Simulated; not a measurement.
Computed with DFT PBE, scalar-relativistic, plane waves, PAW. All cells share a 420 eV cutoff and Γ-centred k meshes spaced at most about 0.3 Å⁻¹ (about 0.25 or finer for metals, 2π included). No spin polarisation.

Temperature and zero-point effects are left out.

Question: Order these relaxed structures of GaAs3 by energy, lowest first, with the energy over the lowest of them.
A.

```
CELL_PARAMETERS angstrom
-2.71295 2.71295 2.71295
2.71295 -2.71295 2.71295
2.71295 2.71295 -2.71295
ATOMIC_POSITIONS crystal
Ga 0.00000 0.00000 0.00000
As 0.00000 0.50000 0.50000
As 0.50000 0.00000 0.50000
As 0.50000 0.50000 0.00000
```

B.

```
CELL_PARAMETERS angstrom
5.40697 0.00000 0.00000
0.00000 5.40697 0.00000
0.00000 0.00000 2.76326
ATOMIC_POSITIONS crystal
Ga 0.50000 0.50000 0.00000
As 0.50000 0.00000 0.00000
As 0.00000 0.50000 0.00000
As 0.00000 0.00000 0.00000
```

C.

```
CELL_PARAMETERS angstrom
3.96829 0.00000 0.00000
-1.98414 3.43664 0.00000
0.00000 0.00000 13.45452
ATOMIC_POSITIONS crystal
Ga 0.33333 0.66667 0.08436
Ga 0.66667 0.33333 0.33438
As 0.33333 0.66667 0.27248
As 0.66667 0.33333 0.52297
As 0.00000 0.00000 0.01553
As 0.00000 0.00000 0.61083
As 0.33333 0.66667 0.76240
As 0.66667 0.33333 0.85505
```

D.

```
CELL_PARAMETERS angstrom
0.00000 3.36660 3.36660
3.36660 0.00000 3.36660
3.36660 3.36660 0.00000
ATOMIC_POSITIONS crystal
Ga 0.00000 0.00000 0.00000
As 0.50000 0.50000 0.50000
As 0.25000 0.25000 0.25000
As 0.75000 0.75000 0.75000
```

E.

```
CELL_PARAMETERS angstrom
4.01865 0.00000 0.00000
-2.00933 3.48025 0.00000
0.00000 0.00000 14.39652
ATOMIC_POSITIONS crystal
Ga 0.33333 0.66667 0.25000
Ga 0.66667 0.33333 0.75000
As 0.00000 0.00000 0.25000
As 0.00000 0.00000 0.75000
As 0.33333 0.66667 0.54354
As 0.66667 0.33333 0.04354
As 0.33333 0.66667 0.95646
As 0.66667 0.33333 0.45646
```

Answer: C (0 meV/atom), A (123 meV/atom), B (165 meV/atom), E (218 meV/atom), D (406 meV/atom). Forms: C P3m1; A Im-3m; B P4/mmm; E P6_3/mmc; D BiF3 (D0_3) type, Fm-3m. Counting As atoms around Ga (those within 1.25 times the shortest such distance or 1.15 times the sum of covalent radii; a plus sign parts nearer from farther groups; the shortest distance is added where it exceeds 1.18 times the sum of covalent radii): C has Ga 4; A has Ga 6; B has Ga 4; E has Ga 3; D has Ga 8+6 from 2.9 Å. C holds As–As nets (shortest 2.58 Å) (bonds between like non-metal atoms; other contacts aren't counted). All come from invented guesses.

Weakly bound directions are ill-defined at this level, which has no dispersion term (P3m1, P6_3/mmc), and this can change margins and order among such cells. Cells relaxed within their symmetry can be saddle points. Some structure types and database cells were kept out of the candidates from the start, so a known form may be missing.
